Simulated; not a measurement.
La3ScN4, ordered on the rocksalt lattice (P4/mmm) with 8 atoms a cell, relaxed with r2SCAN. Sc has 6 N at 2.22–2.58 Å; N has 1 Sc at 2.22 Å and 5 La at 2.58–2.95 Å; La has 6 N at 2.37–2.80 Å; N has 6 La at 2.58–2.80 Å; La has 6 N at 2.58–2.95 Å; N has 2 La at 2.37 Å and 4 Sc at 2.58 Å.

Space group P4/mmm (No. 123). a = 3.643 Å, b = 3.643 Å, c = 10.345 Å, α = 90.00°, β = 90.00°, γ = 90.00°
```
atom  site  symmetry       x       y       z
  Sc    1a     4/mmm  0.0000  0.0000  0.0000
   N    2g       4mm  0.0000  0.0000  0.2146
  La    2h       4mm  0.5000  0.5000  0.2293
   N    1d     4/mmm  0.5000  0.5000  0.5000
  La    1b     4/mmm  0.0000  0.0000  0.5000
   N    1c     4/mmm  0.5000  0.5000  0.0000
```

3 runs of a PAW code on this cell differ in the functional (and in the settings that go with it). Levels are in eV from each run's valence top; v1 is the last filled band, c1 the first empty one.

Run A, mean stress +0.7 GPa (compression positive):

| point | v4 | v3 | v2 | v1 | c1 | c2 |
| --- | --- | --- | --- | --- | --- | --- |
| Γ | -0.71 | -0.44 | -0.44 | -0.34 | -0.24 | 0.60 |
| X | -2.14 | -1.91 | -1.76 | -0.66 | 2.38 | 2.55 |
| M | -0.36 | -0.20 | 0.00 | 0.00 | 0.02 | 0.02 |
| Z | -0.63 | -0.63 | -0.48 | -0.48 | -0.09 | 0.12 |
| R | -2.10 | -1.93 | -1.81 | -1.34 | 2.52 | 2.56 |
| A | -0.25 | -0.25 | -0.12 | -0.12 | 0.51 | 0.51 |

Run B, mean stress -1.1 GPa (compression positive):

| point | v4 | v3 | v2 | v1 | c1 | c2 |
| --- | --- | --- | --- | --- | --- | --- |
| Γ | -0.76 | -0.38 | -0.38 | -0.38 | 0.49 | 1.51 |
| X | -2.30 | -1.98 | -1.91 | -0.78 | 3.71 | 4.23 |
| M | -0.51 | -0.22 | 0.00 | 0.00 | 0.62 | 0.62 |
| Z | -0.67 | -0.67 | -0.43 | -0.43 | 0.61 | 1.00 |
| R | -2.32 | -2.00 | -1.93 | -1.57 | 4.05 | 4.15 |
| A | -0.41 | -0.41 | -0.11 | -0.11 | 1.26 | 1.26 |

Run C, mean stress +0.1 GPa (compression positive):

| point | v4 | v3 | v2 | v1 | c1 | c2 |
| --- | --- | --- | --- | --- | --- | --- |
| Γ | -0.79 | -0.46 | -0.46 | -0.39 | -0.01 | 0.86 |
| X | -2.23 | -1.99 | -1.81 | -0.70 | 2.71 | 2.92 |
| M | -0.43 | -0.24 | 0.00 | 0.00 | 0.19 | 0.19 |
| Z | -0.69 | -0.69 | -0.50 | -0.50 | 0.12 | 0.39 |
| R | -2.21 | -2.01 | -1.89 | -1.41 | 2.89 | 2.93 |
| A | -0.30 | -0.30 | -0.11 | -0.11 | 0.70 | 0.70 |

Q: Match the runs to PBE, r2SCAN, HSE06.

A: A is PBE, B is HSE06, C is r2SCAN. In order of the gap: PBE none (overlap 0.24), r2SCAN none (overlap 0.01), HSE06 0.49 eV. The stress vanishes for r2SCAN, which relaxed the cell.

Spin-unpolarised throughout. Whether this structure exists isn't addressed.

The runs are scalar-relativistic, without spin-orbit coupling.

The program warns that its thresholds are loose for a hybrid's stress.

Where bands overlap, v1 and c1 are numbered by the electron count and aren't everywhere filled or empty.

Where bands overlap the cell is a metal at that level, and these k meshes limit energies, forces and stress. Overlaps of a few tenths of an eV in semilocal functionals can be an artefact that a hybrid or GW lifts.

The meshes of the hybrids are coarse, so their gaps aren't converged to the digits shown.

Wall-clock times with 8 atoms in the input: PBE band structure, 16 s; r2SCAN single point, 26 s; r2SCAN relaxation, 51 s; PBE relaxation, 59 s; HSE06 single point, 2.4 min. They ran on 4 threads of Arm Neoverse N1. Launch command: `dft run input.yaml --threads 4 --pin off --max-ram 5529MiB --backend cpu --events-out ev --progress --plain --runs-dir out`. This isn't a like-for-like benchmark. The hosts were shared, and the program was a development build.
